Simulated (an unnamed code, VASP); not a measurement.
Two plane-wave programs on BiSe

The input INCAR:

```
  PREC = Accurate
  ENCUT = 520
  EDIFF = 1E-7
  ISMEAR = 0
  SIGMA = 0.05
  LREAL = F
  LASPH = T
  NELM = 80
  ALGO = Normal
  ISIF = 2
  LWAVE = F
  LCHARG = F
  GGA = PE
  IVDW = 12
  NBANDS = 18
```

File KPOINTS:

```
Automatic mesh
0
Gamma
  12 12 12
```

File POSCAR:

```
BiSe
1.0
    3.7987125600      0.0000000000      0.0000000000
    0.0000000000      3.7987125600      0.0000000000
    0.0000000000      0.0000000000      3.7987125600
Bi Se
1 1
Direct
    0.0000000000      0.0000000000      0.0000000000
    0.5000000000      0.5000000000      0.5000000000
```

Input for the unnamed code:

```yaml
crystal:
  lattice:
    - [3.79871256, 0.0, 0.0]
    - [0.0, 3.79871256, 0.0]
    - [0.0, 0.0, 3.79871256]
  atoms:
    - { symbol: Bi, position: [0.0, 0.0, 0.0] }
    - { symbol: Se, position: [0.5, 0.5, 0.5] }
basis:
  ecutwfc: 420
  ecutrho_ratio: 4
kpoints:
  mp_grid: { grid: [12, 12, 12] }
hamiltonian:
  xc: pbe
  dispersion: d3bj
scf:
  occupations: { method: gaussian, width: 0.05 }
output:
  forces: true
  stress: true
  eigenvalues: true
```

The cell was built by a generator and needn't be a form met in nature.

Alike in both runs: task single point; functional PBE; dispersion D3(BJ); k mesh 12 × 12 × 12; occupations gaussian, width 0.05 eV; no spin polarisation.

|  | VASP | unnamed code |
| --- | --- | --- |
| version | VASP 6.6.1 | unnamed code |
| potentials or method | VASP PAW PBE potentials, release 64 (Bi_d, Se) | scalar-relativistic, plane waves, PAW |
| plane-wave cutoff (eV) | 520 | 420 |
| valence electrons in the cell | 21 | 31 |

```csv
,VASP,unnamed code,unnamed code less VASP
gap on the k mesh at the Fermi level (eV),none,none,-
pressure (GPa),-6.2,-6.2,+0.02
```

A gap of «none» marks a metal or a gap that the smearing closes. The two sets of potentials don't hold the same shells in valence.

Caveats: spin-orbit coupling is left out, which moves the levels of the heavy elements; pairwise dispersion overbinds metals, which lowers pressure and volume.

Cost of the runs:

- unnamed code: 2.4 s of wall time on 1 thread of an Intel Xeon 6975P-C (Granite Rapids), started by `dft run input.yaml --threads 1 --pin off --max-ram 2560MiB --backend cpu --events-out ev --progress --plain --runs-dir out`.

Each time is that of a single run on a host shared with other jobs, which can slow it. A run may also have computed things that aren't shown. The unnamed code was a development build. These times show the scale of the cost.
